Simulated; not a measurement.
Computed with an electronic-structure code, DFT PBE, scalar-relativistic, plane waves, PAW. Several structures of Si₃Sn₄ were relaxed, and the powder pattern of one of them was computed from 10° to 70° in 2θ (λ = 1.5406 Å; lines under 1 % are left out).

Cu Kα1 powder pattern (kinematic, no thermal factors).
| 2θ (°) | relative intensity |
| --- | --- |
| 26.11 | 100 |
| 30.23 | 33 |
| 33.90 | 3 |
| 37.25 | 4 |
| 43.28 | 49 |
| 46.05 | 2 |
| 51.25 | 43 |
| 53.70 | 8 |
| 56.09 | 2 |
| 58.40 | 2 |
| 62.87 | 7 |
| 65.04 | 2 |
| 67.17 | 3 |
| 69.27 | 16 |

Question: Which structure gives it?
A.

```
Si Sn
1.0
     5.90760    0.00000    0.00000
     0.00000    5.90760    0.00000
     0.00000    0.00000    5.90760
Si Sn
3 4
Direct
  0.00000 0.50000 0.00000
  0.50000 0.00000 0.00000
  0.00000 0.00000 0.50000
  0.73512 0.73512 0.26488
  0.73512 0.26488 0.73512
  0.26488 0.73512 0.73512
  0.26488 0.26488 0.26488
```

B.

```
Si Sn
1.0
     3.91724   -5.66673    0.00000
     3.91724    5.66673    0.00000
     0.00000    0.00000    3.96419
Si Sn
3 4
Direct
  0.50000 0.00000 0.50000
  0.00000 0.50000 0.50000
  0.00000 0.00000 0.00000
  0.25169 0.25169 0.50000
  0.74831 0.74831 0.50000
  0.75894 0.24106 0.00000
  0.24106 0.75894 0.00000
```

C.

```
Si Sn
1.0
     5.06953    2.92689    1.86274
    -5.06953    2.92689    1.86274
     0.00000   -5.85379    1.86274
Si Sn
3 4
Direct
  0.57850 0.42150 0.00000
  0.00000 0.57850 0.42150
  0.42150 0.00000 0.57850
  0.18843 0.81157 0.00000
  0.00000 0.18843 0.81157
  0.81157 0.00000 0.18843
  0.50000 0.50000 0.50000
```

Answer: A. Its strongest line, at 2θ = 26.11°, has d = λ/(2 sin θ) = 3.411 Å and is the (1 1 1) reflection of the conventional P-43m cell with a = 5.908 Å. The others have their strongest lines at 32.1° (B); 31.3° (C).

The cells needn't be stable.
